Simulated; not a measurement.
An input:

```yaml
crystal:
  lattice:
    - [0.0, 1.8145751217, 1.8145751217]
    - [1.8145751217, 0.0, 1.8145751217]
    - [1.8145751217, 1.8145751217, 0.0]
  atoms:
    - { symbol: Cu, position: [0.0, 0.0, 0.0] }
hamiltonian:
  xc: pbe0
  pseudopotentials:
    kind: paw
    paw:
      Cu: "pseudopotentials/Cu.paw"
basis:
  ecutwfc: 420
  fft_grid_basis: typed
kpoints:
  mp_grid: { grid: [8, 8, 8], shift: [0, 0, 0] }
magnetization:
  spin_polarized: false
scf:
  occupations: { method: fermi_dirac, width: 0.1 }
```

Output

```
Engine: dft, x86_64-unknown-linux-gnu
Pseudopotentials: kind: paw
Pseudopotential: Cu, paw, valence charge 19, recommended cutoff 420 eV (normal) 
Functional definition: PBE0
  parameter a = 0.25
  parameter kappa = 0.804
  parameter beta = 0.06672455060314922
  exchange = (1 - a)*pbe_x(kappa = kappa, mu = beta*pi^2/3) + a*exact_x
  correlation = pbe_c(beta = beta)
Crystal: 1 atoms, lattice volume = 11.950 Å³
Basis set: ecut = 420 eV, 259 PW (Γ)
Bands: 14, of which v1, the nominal top of the filled ones, is band 10 counted from 1 (9 counted from 0)
Symmetry: 48 space group operations
Space group: Fm-3m (ITA 225), of the structure as read, at distance tolerance 2.3e-5 Å
k-points: 29 of 512
Non-local potential: Cu, projectors of the file, l = 0: 3, l = 1: 2, l = 2: 3, l = 3: 1
PAW form: soft (Blöchl's): semilocal exchange-correlation on the pseudo side does not see the compensation charge
PAW frozen core: Cu, regenerated for the run's functional, and the local potential with it (the file was generated under x = pbe(κ = 0.804, μ = 0.2195149727645171), c = pbe(β = 0.06672455060314922))
PAW one-centre angular grid: Cu, 590 points (default); XC on 64 Gauss nodes
Initial density: superposition of atomic densities (neutral atoms: chi_scale 0, normalization atom), corrected by the library's trained network
Initial wavefunctions: pseudopotential atomic-orbital guess
Functional: x = pbe(κ = 0.804, μ = 0.2195149727645171), c = pbe(β = 0.06672455060314922), warm-up for x = 0.75 pbe(κ = 0.804, μ = 0.2195149727645171) + 0.25 exact, c = pbe(β = 0.06672455060314922)
SCF iter   1: F=—  HF=-6625.152951 eV  |F-HF|=—  |Δ(HF+E_count)|=         —  Δρ=1.15e-3  dr2=5.77e-5  ethr=1.77e-3  ⟨swp⟩=7.6  Hψ=1833  notcnv=0
iter 2 solved again at ethr=2.94e-8 eV; its pass at ethr=3.04e-7 eV (dr2=5.58e-6 eV) is discarded
SCF iter   2: F=—  HF=-6625.152982 eV  |F-HF|=—  |Δ(HF+E_count)|=   3.10e-5  Δρ=3.95e-4  dr2=5.33e-6  ethr=2.94e-8  ⟨swp⟩=2.1  Hψ=1688  notcnv=0
SCF iter   3: F=—  HF=-6625.152992 eV  |F-HF|=—  |Δ(HF+E_count)|=   9.92e-6  Δρ=1.83e-4  dr2=7.49e-7  ethr=2.80e-8  ⟨swp⟩=2.5  Hψ=702  notcnv=0
SCF iter   4: F=—  HF=-6625.152996 eV  |F-HF|=—  |Δ(HF+E_count)|=   3.83e-6  Δρ=3.10e-5  dr2=2.03e-8  ethr=3.94e-9  ⟨swp⟩=3.4  Hψ=871  notcnv=0
SCF iter   5: F=—  HF=-6625.152996 eV  |F-HF|=—  |Δ(HF+E_count)|=   1.05e-7  Δρ=1.00e-5  dr2=4.21e-9  ethr=1.07e-10  ⟨swp⟩=3.0  Hψ=926  notcnv=0
SCF iter   6: F=—  HF=-6625.152996 eV  |F-HF|=—  |Δ(HF+E_count)|=   3.25e-9  Δρ=3.18e-6  dr2=7.23e-10  ethr=2.21e-11  ⟨swp⟩=2.7  Hψ=708  notcnv=0
SCF iter   7: F=-6625.152996 eV  HF=-6625.152996 eV  |F-HF|=2.18e-11  |Δ(HF+E_count)|=  2.56e-10  Δρ=7.15e-7  dr2=4.19e-11  ethr=3.80e-12  ⟨swp⟩=2.5  Hψ=709  notcnv=0
SCF 1 converged in 7 iterations: F = -6625.152996 eV  dr2 = 4.19e-11
Initial density: handed on by an earlier stage of this run
Initial wavefunctions: those handed on with the density
Functional: x = 0.75 pbe(κ = 0.804, μ = 0.2195149727645171) + 0.25 exact, c = pbe(β = 0.06672455060314922)
Frozen-core exchange: fock
iter 1 solved again at ethr=1.79e-3 eV; its pass at ethr=1.00e-1 eV (dr2=3.40e-1 eV) is discarded
SCF iter   1: F=—  HF=-6624.293586 eV  |F-HF|=—  |Δ(HF+E_count)|=         —  Δρ=7.18e-2  dr2=3.72e-1  ethr=1.79e-3  ⟨swp⟩=2.1  Hψ=1627  notcnv=0
SCF iter   2: F=—  HF=-6624.291914 eV  |F-HF|=—  |Δ(HF+E_count)|=   1.67e-3  Δρ=4.09e-2  dr2=1.01e-1  ethr=1.79e-3  ⟨swp⟩=3.1  Hψ=1087  notcnv=0
SCF iter   3: F=—  HF=-6624.230211 eV  |F-HF|=—  |Δ(HF+E_count)|=   6.17e-2  Δρ=1.20e-2  dr2=1.19e-2  ethr=5.20e-4  ⟨swp⟩=3.1  Hψ=1001  notcnv=0
SCF iter   4: F=—  HF=-6624.228199 eV  |F-HF|=—  |Δ(HF+E_count)|=   2.01e-3  Δρ=6.75e-4  dr2=4.19e-5  ethr=5.83e-5  ⟨swp⟩=2.2  Hψ=708  notcnv=0
SCF iter   5: F=—  HF=-6624.228270 eV  |F-HF|=—  |Δ(HF+E_count)|=   7.15e-5  Δρ=2.83e-4  dr2=7.02e-6  ethr=1.83e-7  ⟨swp⟩=4.0  Hψ=1232  notcnv=0
SCF iter   6: F=-6624.228265 eV  HF=-6624.228267 eV  |F-HF|=2.05e-6  |Δ(HF+E_count)|=   2.73e-6  Δρ=5.89e-5  dr2=4.22e-7  ethr=3.52e-8  ⟨swp⟩=2.1  Hψ=703  notcnv=0
SCF 2 stopped early in 6 iterations: F = -6624.228265 eV  dr2 = 4.22e-7
hybrid outer 1: dexx = +2.177e-2 eV, tail = 1.60e-4 eV
Frozen-core exchange: fock
SCF iter   1: F=—  HF=-6624.229170 eV  |F-HF|=—  |Δ(HF+E_count)|=         —  Δρ=2.53e-4  dr2=5.57e-6  ethr=4.21e-6  ⟨swp⟩=2.5  Hψ=834  notcnv=0
iter 2 solved again at ethr=1.15e-9 eV; its pass at ethr=2.77e-8 eV (dr2=2.19e-7 eV) is discarded
SCF iter   2: F=—  HF=-6624.229172 eV  |F-HF|=—  |Δ(HF+E_count)|=   1.64e-6  Δρ=8.21e-5  dr2=2.87e-7  ethr=1.15e-9  ⟨swp⟩=2.7  Hψ=1700  notcnv=0  defer=1
SCF iter   3: F=—  HF=-6624.229172 eV  |F-HF|=—  |Δ(HF+E_count)|=   1.65e-7  Δρ=4.47e-5  dr2=1.72e-7  ethr=1.08e-9  ⟨swp⟩=4.0  Hψ=1042  notcnv=0
SCF iter   4: F=-6624.229172 eV  HF=-6624.229172 eV  |F-HF|=3.83e-8  |Δ(HF+E_count)|=   3.95e-8  Δρ=2.50e-5  dr2=4.98e-8  ethr=8.81e-10  ⟨swp⟩=2.0  Hψ=688  notcnv=0
SCF 3 converged in 4 iterations: F = -6624.229172 eV  dr2 = 4.98e-8
hybrid outer 2: dexx = +1.904e-6 eV, tail = 2.45e-7 eV, Δε = 1.25e-2 eV (about 8.03e-4 eV left of the loop's levels)
hybrid SCF converged: 2 outer / 10 inner (+7 warm-up), last move |dexx| = 1.90e-6 eV, tail = 2.45e-7 eV
Stability not checked: this state was not tested for a lower state beside it, because the functional holds exact exchange (a hybrid, or Hartree-Fock), whose exchange loop this test does not read (fock_operator; see scf.lower_state_search)
Free energy (F): -6624.229172 eV
Frozen-core exchange: fock
Harris-Foulkes:  -6624.229173 eV  (|F-HF|=3.83e-8)
Internal energy: -6624.221056 eV  (E = F + TS)
E sigma→0 (E₀):  -6624.225114 eV
Entropy (-TS):   -0.008117 eV (-8.117 meV/atom)
Fermi energy:    15.777803 eV
--- Per-component energies (eV) ---
  E_band       = -428.375871
  E_kinetic    = 301.043266
  E_local      = -4098.221866  (includes V_loc(G=0)·N_el)
  E_nonlocal   = 401.871795
  E_hartree    = 1815.883658
  E_xc         = -68.508301
  E_vxc        = -88.311611  (∫ρ·V_xc dr)
  E_exx        = -116.817771  (= α·E_x^exact, valence–valence)
  E_paw        = -1575.636396  (= ΣΔE_a)
  E_vpaw       = -342.872796  (= ΣTr[D̂ρ^β])
  E_aug_tail   = 0.000245  (compensation charges beyond the density's cutoff)
  E_ewald      = -3283.600654
  E_core_change = -0.235031  (= ΣΔE_core)
  E_smearing   = -0.008117  (= −TS)
  E_closure    = -0.000000  (closes the sum)
  Σ components = -6624.229172   (vs F -6624.229172, Δ=0.00e0)
--- Band table (eV; the first three rows and the last of 29) ---
  k-point 0: bands = ["-102.6326", "-58.3444", "-58.3444", "-58.3444", "5.5149", "11.4147", "11.4147", "11.4147", "12.2292", "12.2292", "40.2526", "43.1250"]
  k-point 1: bands = ["-102.6303", "-58.3624", "-58.3477", "-58.3477", "6.1354", "11.3092", "11.5167", "11.5167", "12.2048", "12.2048", "36.6636", "40.9342"]
  k-point 2: bands = ["-102.6248", "-58.4051", "-58.3552", "-58.3552", "7.8321", "11.2672", "11.5655", "11.5655", "12.3724", "12.3724", "30.2070", "40.1272"]
  k-point 28: bands = ["-102.6120", "-58.4292", "-58.4292", "-58.3960", "10.2536", "10.9704", "10.9704", "12.2438", "13.1670", "23.6168", "23.6168", "25.7162"]
  guard bands above this table: 2 of the run's 14 bands. The solve was not asked for them (output.publish_guard_bands: true or output.eigenvalues: true publishes all)
```

Cost: the run behind this needed 4.1 s (wall time) on 4 threads (processor not recorded). The program was a development build.
